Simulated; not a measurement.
Level of theory: DFT PBE, scalar-relativistic, plane waves, PAW. Cutoff 420 eV, Γ-centred meshes of about 0.25 Å⁻¹ or finer for metals and 0.3 Å⁻¹ for insulators (2π included), Gaussian smearing. No spin polarisation.

Temperature and zero-point effects are left out.

Two forms of Sn2TeAs2 were relaxed alike.

A.

Space group I4/mmm (No. 139). a = 5.367 Å, b = 5.367 Å, c = 9.186 Å, α = 90.00°, β = 90.00°, γ = 90.00°
| atom | site | symmetry | x | y | z |
| --- | --- | --- | --- | --- | --- |
| Sn | 4d | -4m2 | 0.0000 | 0.5000 | 0.2500 |
| Te | 2a | 4/mmm | 0.0000 | 0.0000 | 0.0000 |
| As | 4e | 4mm | 0.5000 | 0.5000 | 0.1367 |

B.

Space group Amm2 (No. 38). a = 8.670 Å, b = 5.741 Å, c = 5.816 Å, α = 90.00°, β = 90.00°, γ = 90.00°
```tsv
atom	site	symmetry	x	y	z
Sn	4c	.m.	0.2000	0.5000	0.7467
Te	2b	mm2	0.5000	0.5000	0.5404
As	4c	.m.	0.1415	0.5000	0.2484
```

Question: Which would you expect to be lower, and how large is the difference?

Answer: B is lower, by 15 meV/atom. A has space group I4/mmm (No. 139), 26.5 Å³/atom and no gap on its mesh; B has space group Amm2 (No. 38), 29.0 Å³/atom and no gap. Counting As or Te atoms around Sn (for each partner element, those within 1.25 times its shortest distance or 1.15 times the sum of covalent radii, where it is the nearest in units of that sum or under 1.3; a plus sign parts groups by distance over the sum of covalent radii), A has Sn 4+4 and B has Sn 5. A and B both hold As–As pairs. The lower one is the more open, so pressure narrows the difference. In A, around Sn lie 4 As at 2.88 Å and 4 Te at 3.53 Å; around Te lie 2 As at 3.34 Å and 8 Sn at 3.53 Å; As has 1 As at 2.51 Å, 4 Sn at 2.88 Å and 1 Te at 3.34 Å. In B, around Sn lie 1 Te at 2.86 Å, 4 As at 2.91–2.96 Å and 1 Sn at 3.47 Å; Te has 2 Sn at 2.86 Å; As is surrounded by 1 As at 2.45 Å and 4 Sn at 2.91–2.96 Å. Both come from trial cells of a structure search, whose lowest cell (Cmc2_1, 31.5 Å³/atom) lies 54 meV/atom below the lower of the two.

The k mesh leaves some 4 meV/atom of noise in the energy of each metallic cell. Spin–orbit coupling, which can matter for Te, is left out. Cells relaxed within their symmetry can be saddle points. Some candidate types were left out of the draw beforehand, so a known form may be missing.

Run times: 3 of the runs behind this (PBE cell relaxation; inputs of 5 to 10 atoms) needed 1.9 to 10 min of wall time each, on one thread of Intel Xeon Platinum 8259CL (Skylake/Cascade Lake). Launch command: `dft run input.yaml --threads 1 --pin off --max-ram 2560MiB --backend cpu --events-out ev --progress --plain --runs-dir out`. The hosts were shared, so the times are rough. The program was a development build.
